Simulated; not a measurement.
The calculation used DFT PBE, scalar-relativistic, plane waves, PAW. Settings: cutoff 420 eV, Γ-centred meshes spaced at most about 0.3 Å⁻¹, and about 0.25 Å⁻¹ or finer for metals (2π included), Gaussian smearing. Spin is collinear.

Each guess is relaxed in cell and atoms at zero pressure, on a coarse mesh first where it starts far from rest and then on a converged one. The steps can't lower the symmetry of the start, but it can rise. Energies are static (0 K, no zero-point motion).

Two unrelaxed guesses for Na2N:

A.

```
CELL_PARAMETERS angstrom
3.04008 0.00000 0.00000
-1.52004 2.63278 0.00000
0.00000 0.00000 7.15337
ATOMIC_POSITIONS crystal
Na 0.00000 0.00000 0.28144
Na 0.00000 0.00000 0.71856
N 0.00000 0.00000 0.00000
```

B.

```
CELL_PARAMETERS angstrom
0.00000 3.73393 3.73393
3.73393 0.00000 3.73393
3.73393 3.73393 0.00000
ATOMIC_POSITIONS crystal
Na 0.62500 0.62500 0.62500
Na 0.12500 0.62500 0.62500
Na 0.62500 0.62500 0.12500
Na 0.62500 0.12500 0.62500
N 0.00000 0.00000 0.00000
N 0.25000 0.25000 0.25000
```

Task: Which guess leads to the lower structure, and by how much?

Result: A ends lower, by 170 meV/atom. A: P6/mmm at 19.1 Å³/atom → P6/mmm at 35.0 Å³/atom; B: Fd-3m at 17.4 Å³/atom → Fd-3m (cubic Laves (C15) type) at 17.4 Å³/atom. Counting N atoms around Na (those within 1.25 times the shortest such distance or 1.15 times the sum of covalent radii; the shortest distance is added where it is long for a bond), the end of A has Na 1 and the end of B has Na 6 from 3.1 Å. End of A. Conventional cell: a = 3.895 Å, c = 7.990 Å. Na has 1 N at 2.26 Å and 1 Na at 3.46 Å; N has 2 Na at 2.26 Å. End of B. Conventional cell: a = 7.468 Å. Around Na lie 6 Na at 2.64 Å and 6 N at 3.10 Å; N has 12 Na at 3.10 Å and 4 N at 3.23 Å.

Ends held by symmetry can be saddle points. Neither end is the lowest form computed: that has the anti-fluorite type, space group Fm-3m (No. 225) and lies 0.79 eV/atom below the better end. Even the lowest of the cells shown lies +1.29 eV/atom against the elements. Another magnetic order may lie lower. Some candidate types were left out of the draw beforehand, so a known form may be missing.
